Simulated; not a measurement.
Level of theory: DFT PBE, scalar-relativistic, plane waves, PAW. All cells share a 420 eV cutoff and Γ-centred k meshes spaced at most about 0.3 Å⁻¹ (about 0.25 or finer for metals, 2π included). No spin polarisation.

Each guess is relaxed in cell and atoms at zero pressure, on a coarse mesh first where it starts far from rest and then on a converged one. The steps can't lower the symmetry of the start, but it can rise. Energies are static (0 K, no zero-point motion).

Two unrelaxed guesses for Sc₂AlF₃:

Guess 1.

```
CELL_PARAMETERS angstrom
2.49443 1.44016 3.63187
-2.49443 1.44016 3.63187
0.00000 -2.88032 3.63187
ATOMIC_POSITIONS crystal
Sc 0.37430 0.37430 0.37430
Sc 0.62570 0.62570 0.62570
Al 0.00000 0.00000 0.00000
F 0.00000 0.00000 0.50000
F 0.00000 0.50000 0.00000
F 0.50000 0.00000 0.00000
```

Guess 2.

```
CELL_PARAMETERS angstrom
3.10669 0.00000 0.00000
0.00000 3.10669 0.00000
0.00000 0.00000 10.38507
ATOMIC_POSITIONS crystal
Sc 0.50000 0.50000 0.84736
Sc 0.50000 0.50000 0.15264
Al 0.50000 0.50000 0.50000
F 0.00000 0.00000 0.00000
F 0.00000 0.00000 0.71455
F 0.00000 0.00000 0.28545
```

Task: Where do they end, and which end is lower?

Result: Guess 1 ends lower, by 0.35 eV/atom. Guess 1: R-3m at 13.0 Å³/atom → R-3m at 19.1 Å³/atom; Guess 2: P4/mmm at 16.7 Å³/atom → P4/mmm at 15.6 Å³/atom. Counting F atoms around Al and Sc (those within 1.25 times the shortest such distance or 1.15 times the sum of covalent radii, 1.27 where that leaves under three; the shortest distance is added where it exceeds 1.18 times the sum of covalent radii), the end of guess 1 has Sc 3, Al 6 from 2.9 Å and the end of guess 2 has Sc 4, Al 8 from 3.4 Å. End of guess 1. Conventional cell: a = 5.090 Å, c = 15.288 Å. Sc has 3 F at 2.02 Å and 3 Al at 3.16 Å; around Al lie 6 F at 2.94 Å and 6 Sc at 3.16 Å; F has 2 Sc at 2.02 Å, 4 F at 2.54 Å and 2 Al at 2.94 Å. End of guess 2. Conventional cell: a = 3.057 Å, c = 10.042 Å. Around Sc lie 4 F at 2.17 Å, 1 Al at 2.91 Å, 4 F at 3.02 Å and 4 Sc at 3.06 Å; Al is surrounded by 2 Sc at 2.91 Å, 4 Al at 3.06 Å and 8 F at 3.45 Å; F on a site of symmetry 4mm has 4 Sc at 2.17 Å, 1 F at 2.34 Å, 4 F at 3.06 Å and 4 Al at 3.45 Å; 1 more site not described.

Ends held by symmetry can be saddle points.
